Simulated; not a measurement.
## GdB₆ (CaB6-type structure)

**The experiment.** The Crystallography Open Database holds a cell as deposited of cubic GdB6 (space group Pm-3m), temperature not stated (1952): a = 4.112 Å, 9.93 Å³/atom.

Level of theory: DFT, PBE+U (U_eff = 6 eV on Gd 4f), scalar-relativistic, collinear spin; plane waves to 420 eV with PAW datasets, Γ-centred 6×6×6 mesh, 0.05 eV Gaussian smearing; PAW files: the program's generated set soft_2.

```cif
data_structure
_symmetry_space_group_name_H-M 'P 1'
_symmetry_Int_Tables_number 1
_cell_length_a 4.1102
_cell_length_b 4.1102
_cell_length_c 4.1102
_cell_angle_alpha 90.000
_cell_angle_beta 90.000
_cell_angle_gamma 90.000
_cell_volume 69.44
loop_
_atom_site_label
_atom_site_type_symbol
_atom_site_fract_x
_atom_site_fract_y
_atom_site_fract_z
_atom_site_occupancy
Gd1 Gd 0.00000 0.00000 0.00000 1
B1 B 0.19915 0.50000 0.50000 1
B2 B 0.80085 0.50000 0.50000 1
B3 B 0.50000 0.50000 0.19915 1
B4 B 0.50000 0.50000 0.80085 1
B5 B 0.50000 0.19915 0.50000 1
B6 B 0.50000 0.80085 0.50000 1
```

The start was a prototype's sites filled with these elements; the Crystallography Open Database holds the compound in this structure.

Magnetic state: ferromagnetic, site spin moments Gd 7.05 μB.

The cell above was scaled in volume, and the atoms were relaxed at each volume within its symmetry. Energies are counted from the cell above.

Cell and atoms are those of this level's equilibrium.

```
V (Å³/atom)  ΔE (meV/atom)  P (GPa)  largest moment (μB)
       9.37           17.6     10.8                 7.02
       9.52              ?        ?                    ?
       9.72            2.2      3.6                 7.04
       9.92            0.0      0.0                 7.05
      10.12            2.1     -3.3                 7.06
      10.32            8.0     -6.3                 7.07
      10.61           23.5    -10.3                 7.08
      10.91           46.0    -13.8                 7.08
```

(1) Fill in the withheld row.

(2) What do the points give for the equilibrium volume, the bulk modulus and its pressure derivative (third-order Birch–Murnaghan)?

Answers:

(1) ΔE (meV/atom): 9.1, P (GPa): 7.6, largest moment (μB): 7.03.

(2) V0 = 9.92 Å³/atom, B0 = 172 GPa, B0′ = 3.6.

B0·V0 = 172.3 GPa × 9.92 Å³ = 10.67 eV/atom sets the scale: near the minimum ΔE ≈ ½ B0 V0 x², with x = V/V0 − 1, and a pressure of 1.7 GPa squeezes the volume by about 1 %. At the ends of the curve: x = −5.5 % predicts 16.1 meV/atom and the run gives 17.6; x = +10.0 % predicts 53.3 meV/atom and the run gives 46.0. The curve is steeper than the parabola on the compressed side and flatter on the expanded side: the bulk modulus rises with pressure.

**Against experiment.** PBE+U gives 4.110 Å and 9.92 Å³/atom, −0.1 % in volume (−0.0 % in length) from the database's cell. Agreement this close is partly luck: the calculation is for a static lattice, the crystal has zero-point motion and thermal expansion, roughly 0.7 to 1.8 % in volume at 300 K (room temperature assumed) by Grüneisen's rule, γ·3k_BT/(B0·V0) with γ of 1 to 2.5.

Scalar-relativistic only: spin–orbit splittings of the heavy atoms' levels are missing. The run wasn't fully tested for a lower electronic state. Site moments are of spin, integrated over atomic spheres. Only parallel moments were tried, so the real magnetic order may be another.

Run times: 8 of the runs behind this (inputs of 7 atoms) took 6.3 to 18 s of wall time each (median 7.4 s), on 4 threads of Arm Neoverse V1. Launch command: `dft run input.yaml --threads 4 --pin off --max-ram 8192MiB --backend cpu --events-out ev --progress --plain --runs-dir out`. The hosts were shared with other jobs. The program was a development build.
